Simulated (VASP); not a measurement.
Set up this calculation in VASP 6.6.1, as the native input.

* Task: relaxation of cell and atoms
* Functional: PBE
* Potentials or basis: VASP PAW PBE potentials, release 64 (K_sv, Fe, O)
* Cutoff: 520 eV
* k mesh: 5 × 5 × 5
* Occupations: gaussian, width 0.15 eV
* Spin: collinear spin, ferromagnetic start
* Starting moments: [0.0, 3.0, 0.0, 0.0] μB
* Further INCAR settings: PREC = Normal; ALGO = Fast; EDIFF = 0.0001; IBRION = 2; EDIFFG = -0.08; NSW = 24; ISIF = 3

The structure of KFeO2 lies in POSCAR:

```
KFeO2
1.0
   -2.3659142400      2.3659142400      3.4795300300
    2.3659142400     -2.3659142400      3.4795300300
    2.3659142400      2.3659142400     -3.4795300300
K Fe O
1 1 2
Direct
    0.5000000000      0.5000000000      0.0000000000
    0.0000000000      0.0000000000      0.0000000000
    0.2088730800      0.2088730800      0.0000000000
    0.7911269200      0.7911269200      0.0000000000
```

The cell was built by a generator and needn't be a form met in nature.

The input as run:

INCAR

```
ALGO = Fast ; EDIFF = 1E-4
EDIFFG = -0.08 ; ENCUT = 520
GGA = PE ; IBRION = 2
ISIF = 3 ; ISMEAR = 0
ISPIN = 2 ; LASPH = True
LCHARG = False ; LMAXMIX = 4
LORBIT = 11 ; LREAL = False
LWAVE = False ; MAGMOM = 0 3 0 0
NELM = 60 ; NSW = 24
PREC = Normal ; SIGMA = 0.15
```

KPOINTS

```
k-points
0
Gamma
  5 5 5
```

Potentials or basis: VASP PAW PBE potentials, release 64 (K_sv, Fe, O).

Launch:

```console
$ cat potpaw_PBE.64/K_sv/POTCAR potpaw_PBE.64/Fe/POTCAR potpaw_PBE.64/O/POTCAR > POTCAR
$ mpirun -np 1 vasp_std > vasp.out
```

Results of the run:

The relaxed volume is 25.11 Å³/atom, the relaxed cell is a = 5.440 Å, b = 5.440 Å, c = 5.440 Å, α = 126.59°, β = 126.59°, γ = 78.93° and the space group after relaxing (to 0.05 Å) is I4/mmm (No. 139). The energy gained by relaxing is 991.0 meV/atom. The ionic steps are 24, the pressure after relaxing is 0.0 GPa and the largest force after relaxing is 0.037 eV/Å. The band gap on the k mesh is 0.12 eV, indirect (least direct gap 0.12 eV), the net moment is -1.00 μB per cell and the site moments are K -0.00; Fe -1.17; O +0.10 μB. The valence electrons inside the program's atomic spheres are K 7.56; Fe 7.66; O 4.94.

Caveat: the volume moved by over 15 % at a fixed basis, so the end points are rough; an odd mesh through Γ misses points on the zone boundary, where band edges often lie; a cell with one magnetic atom can't hold antiferromagnetic order, which such compounds often take.

Run time: 12 min on 1 thread of Intel(R) Xeon(R) Platinum 8375C CPU @ 2.90GHz (Ice Lake), on a shared host, peak memory 0.21 GiB.
